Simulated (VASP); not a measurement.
**VASP 6.6.1 run: CsH**

INCAR

```
ISYM = 0
LCHARG = .FALSE.
NBANDS = 12
GGA = PE
SIGMA = 0.02
NELM = 84
ISMEAR = -1
NSW = 0
LASPH = .TRUE.
PREC = Accurate
EDIFF = 1E-7
ISIF = 2
IBRION = -1
LREAL = .FALSE.
ENCUT = 520
LWAVE = .FALSE.
```

KPOINTS

```
KPOINTS created by Atomic Simulation Environment
0
Gamma
4 4 4
0 0 0
```

POSCAR

```
Cs H
 1.0000000000000000
     3.7787657201000000    0.0880760037000000    0.0880760037000000
     0.0880760037000000    3.7787657201000000    0.0880760037000000
     0.0880760037000000    0.0880760037000000    3.7787657201000000
 Cs  H
   1   1
Cartesian
  0.0000000000000000  0.0000000000000000  0.0000000000000000
  1.9774588637499997  1.9774588637499997  1.9774588637499997
```

The recommended PBE PAW datasets give the neutral cell 10 valence electrons.

Command

```
mpirun -np 1 vasp_std
```

OSZICAR

```
N       E                     dE             d eps       ncg     rms          rms(c)
DAV:   1     0.447609647562E+02    0.44761E+02   -0.44513E+03   864   0.708E+02
DAV:   2    -0.202378467491E+01   -0.46785E+02   -0.43982E+02  1096   0.116E+02
DAV:   3    -0.517775812850E+01   -0.31540E+01   -0.31486E+01  1068   0.321E+01
DAV:   4    -0.519829352035E+01   -0.20535E-01   -0.20533E-01  1016   0.294E+00
DAV:   5    -0.519835820901E+01   -0.64689E-04   -0.64688E-04  1084   0.178E-01    0.354E+00
DAV:   6    -0.455927265814E+01    0.63909E+00   -0.66154E-01   944   0.290E+00    0.146E+00
DAV:   7    -0.441982924695E+01    0.13944E+00   -0.63950E-01   984   0.271E+00    0.567E-01
DAV:   8    -0.443557847786E+01   -0.15749E-01   -0.57523E-02   936   0.948E-01    0.298E-01
DAV:   9    -0.443065726704E+01    0.49212E-02   -0.10785E-02  1032   0.378E-01    0.400E-02
DAV:  10    -0.443072222104E+01   -0.64954E-04   -0.10342E-03   996   0.132E-01    0.215E-02
DAV:  11    -0.443072780435E+01   -0.55833E-05   -0.13887E-05  1004   0.194E-02    0.837E-03
DAV:  12    -0.443073023218E+01   -0.24278E-05   -0.37919E-06  1072   0.922E-03    0.501E-03
DAV:  13    -0.443073081022E+01   -0.57804E-06   -0.11462E-06   940   0.468E-03    0.118E-03
DAV:  14    -0.443073083425E+01   -0.24026E-07   -0.53025E-08   708   0.101E-03
   1 F= -.44307308E+01 E0= -.44307308E+01  d E =-.192142E-10
```

Standard output (part)

```
POSCAR found type information on POSCAR CsH
 POSCAR found :  2 types and       2 ions
 LDA part: xc-table for (Slater+PW92), standard interpolation
 POSCAR, INCAR and KPOINTS ok, starting setup
 WAVECAR not read
 entering main loop
```

From OUTCAR

```
k-points           NKPTS =     36   k-points in BZ     NKDIM =     36   number of bands    NBANDS=     12

   NELECT =      10.0000    total number of electrons

   dimension x,y,z NGX =    28 NGY =   28 NGZ =   28
   dimension x,y,z NGXF=    56 NGYF=   56 NGZF=   56

  energy-cutoff  :      520.00
  volume of cell :       53.87
      direct lattice vectors                 reciprocal lattice vectors
     3.778765720  0.088076004  0.088076004     0.264917963 -0.006034102 -0.006034102
     0.088076004  3.778765720  0.088076004    -0.006034102  0.264917963 -0.006034102
     0.088076004  0.088076004  3.778765720    -0.006034102 -0.006034102  0.264917963

 k-points in reciprocal lattice and weights: KPOINTS created by Atomic Simulation Env
   0.00000000  0.00000000  0.00000000       0.016
   0.25000000 -0.00000000 -0.00000000       0.031
  -0.00000000  0.25000000 -0.00000000       0.031
  -0.00000000 -0.00000000  0.25000000       0.031
   0.50000000 -0.00000000 -0.00000000       0.016
  -0.00000000  0.50000000 -0.00000000       0.016
  -0.00000000 -0.00000000  0.50000000       0.016
   0.25000000  0.25000000 -0.00000000       0.031
   ...

 E-fermi :   1.2463

 k-point     1 :       0.0000    0.0000    0.0000
  band No.  band energies     occupation
      1     -20.9785      2.00000
      2      -7.0098      2.00000
      3      -7.0098      2.00000
      4      -6.9721      2.00000
      5      -1.1689      2.00000
      6       4.2016      0.00000
      7       4.2016      0.00000
      8       8.1164      0.00000
      9      10.3106      0.00000
     10      10.3106      0.00000
     11      10.6271      0.00000
     12      11.0598      0.00000

 k-point     2 :       0.2500   -0.0000   -0.0000
  band No.  band energies     occupation
      1     -20.8939      2.00000
      2      -7.8972      2.00000
      3      -6.9281      2.00000
      4      -6.9066      2.00000
      5      -0.3440      2.00000
      6       4.5457      0.00000
      7       4.6671      0.00000
      8       7.8868      0.00000
      9       8.0166      0.00000
     10       8.2824      0.00000
     11      10.5216      0.00000
     12      12.3767      0.00000

 k-point     3 :      -0.0000    0.2500   -0.0000
  band No.  band energies     occupation
      1     -20.8939      2.00000
      2      -7.8972      2.00000
      3      -6.9281      2.00000
      4      -6.9066      2.00000
      5      -0.3440      2.00000
      6       4.5457      0.00000
      7       4.6671      0.00000
      8       7.8868      0.00000
      9       8.0166      0.00000
     10       8.2824      0.00000
     11      10.5216      0.00000
     12      12.3767      0.00000

 k-point     4 :      -0.0000   -0.0000    0.2500
  band No.  band energies     occupation
      1     -20.8939      2.00000
      2      -7.8972      2.00000
      3      -6.9281      2.00000
      4      -6.9066      2.00000
      5      -0.3440      2.00000
      6       4.5457      0.00000
      7       4.6671      0.00000
      8       7.8868      0.00000
      9       8.0166      0.00000
     10       8.2824      0.00000
     11      10.5216      0.00000
     12      12.4785      0.00000

 ...

  Total        0.3307655      0.3307707      0.3308282     -0.0620037     -0.0620080     -0.0620060
  in kB        9.8373524      9.8375093      9.8392171     -1.8440632     -1.8441897     -1.8441316
  external PRESSURE =       9.8380262 kB  Pullay stress =       0.0000000 kB

 POSITION                                       TOTAL-FORCE (eV/Angst)
 -----------------------------------------------------------------------------------
      0.00000      0.00000      0.00000        -0.000000      0.000000      0.000000
      1.97746      1.97746      1.97746         0.000000     -0.000000     -0.000000
 -----------------------------------------------------------------------------------
    total drift:                               -0.000000      0.000000      0.000000

  FREE ENERGIE OF THE ION-ELECTRON SYSTEM (eV)
  ---------------------------------------------------
  free  energy   TOTEN  =        -4.4307308343 eV

  energy  without entropy=       -4.4307308342  energy(sigma->0) =       -4.43073083
```

It converged. Results: gap between bands v and c on the k mesh 2.44 eV; least direct gap on the k mesh 2.44 eV; pressure 1.0 GPa. Band v is the last that the valence electrons fill when counted band by band, and c is the next.

On sound settings PBE gives a gap of 2.44 eV on its mesh and a pressure of 1.0 GPa for the intended cell.

The run took about 15 s on one core of a shared host (Intel Xeon Platinum 8488C) and held 0.16 GiB at most.
